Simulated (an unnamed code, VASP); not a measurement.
## ZrH6 in VASP and in the unnamed code

Contents of INCAR:

```
PREC     = Accurate       # precision mode
ENCUT    = 600            # plane-wave cutoff, eV
EDIFF    = 1E-7           # SCF threshold, eV
ISMEAR   = 0              # smearing method
SIGMA    = 0.1            # smearing width, eV
LREAL    = False          # projectors in reciprocal space
LASPH    = True           # aspherical terms in the spheres
NELM     = 60             # most SCF steps
ALGO     = Fast           # electronic algorithm
ISIF     = 3              # what is computed and relaxed
LWAVE    = False          # write WAVECAR
LCHARG   = False          # write CHGCAR
GGA      = PE             # functional
IBRION   = 2              # ionic algorithm
NSW      = 90             # ionic steps
EDIFFG   = -0.04          # ionic threshold
```

KPOINTS

```
regular mesh
0
Gamma
  4 4 4
```

File POSCAR:

```
ZrH6
1.0
    3.8707293200      0.0000000000      0.0000000000
    0.0000000000      3.8707293200      0.0000000000
    0.0000000000      0.0000000000      3.8707293200
Zr H
1 6
Direct
    0.5000000000      0.5000000000      0.5000000000
    0.0000000000      0.0000000000      0.6992950400
    0.0000000000      0.0000000000      0.3007049600
    0.0000000000      0.6992950400      0.0000000000
    0.0000000000      0.3007049600      0.0000000000
    0.3007049600      0.0000000000      0.0000000000
    0.6992950400      0.0000000000      0.0000000000
```

Input for the unnamed code:

```yaml
crystal:
  lattice:
    - [3.87072932, 0.0, 0.0]
    - [0.0, 3.87072932, 0.0]
    - [0.0, 0.0, 3.87072932]
  atoms:
    - { symbol: Zr, position: [0.5, 0.5, 0.5] }
    - { symbol: H, position: [0.0, 0.0, 0.69929504] }
    - { symbol: H, position: [0.0, 0.0, 0.30070496] }
    - { symbol: H, position: [0.0, 0.69929504, 0.0] }
    - { symbol: H, position: [0.0, 0.30070496, 0.0] }
    - { symbol: H, position: [0.30070496, 0.0, 0.0] }
    - { symbol: H, position: [0.69929504, 0.0, 0.0] }
basis:
  ecutwfc: 420
kpoints:
  mp_grid: { grid: [4, 4, 4] }
hamiltonian:
  xc: pbe
scf:
  occupations: { method: gaussian, width: 0.1 }
  lower_state_search: "off"
output:
  forces: true
  stress: true
  eigenvalues: true
relax:
  adjacent_minimum: "off"
  f_tol: 0.04
  max_steps: 70
  cell: { stress_tol: 0.4 }
```

Change from the starting cell: species swapped into the CeB6 type (Pm-3m, No. 221).

Alike in both runs: task relaxation of cell and atoms; functional PBE; k mesh 4 × 4 × 4; occupations gaussian, width 0.1 eV; no spin polarisation.

|  | VASP | unnamed code |
| --- | --- | --- |
| version | VASP 6.6.1 | unnamed code |
| potentials or method | VASP PAW PBE potentials, release 64 (Zr_sv, H) | scalar-relativistic, plane waves, PAW |
| plane-wave cutoff (eV) | 600 | 420 |
| valence electrons in the cell | 18 | 18 |

The unnamed code gave:

- gap on the k mesh at the Fermi level, each at its own relaxed structure (eV): none
- relaxed volume (Å³/atom): 5.50
- relaxed cell length with the largest relative difference (Å): 3.376
- energy change over the relaxation (meV/atom): -348

Estimate VASP's values.

gap on the k mesh at the Fermi level, each at its own relaxed structure (eV): none; relaxed volume (Å³/atom): 5.46; relaxed cell length with the largest relative difference (Å): 3.368; energy change over the relaxation (meV/atom): -347.

A gap of «none» marks a metal or a gap that the smearing closes.

Caveats: the k mesh is coarse (spacing up to 0.41 Å⁻¹), so the values aren't converged; the volume moved by over 15 %.

Cost of the runs:

- unnamed code: 5.6 s of wall time on 1 thread of an Intel Xeon Platinum 8375C (Ice Lake), started by `dft run input.yaml --threads 1 --pin off --max-ram 2048MiB --backend cpu --events-out ev --progress --plain --runs-dir out`.

Each time is that of a single run on a host shared with other jobs, which can slow it. The unnamed code's time covers its whole relaxation, of 8 steps. The unnamed code was a development build.
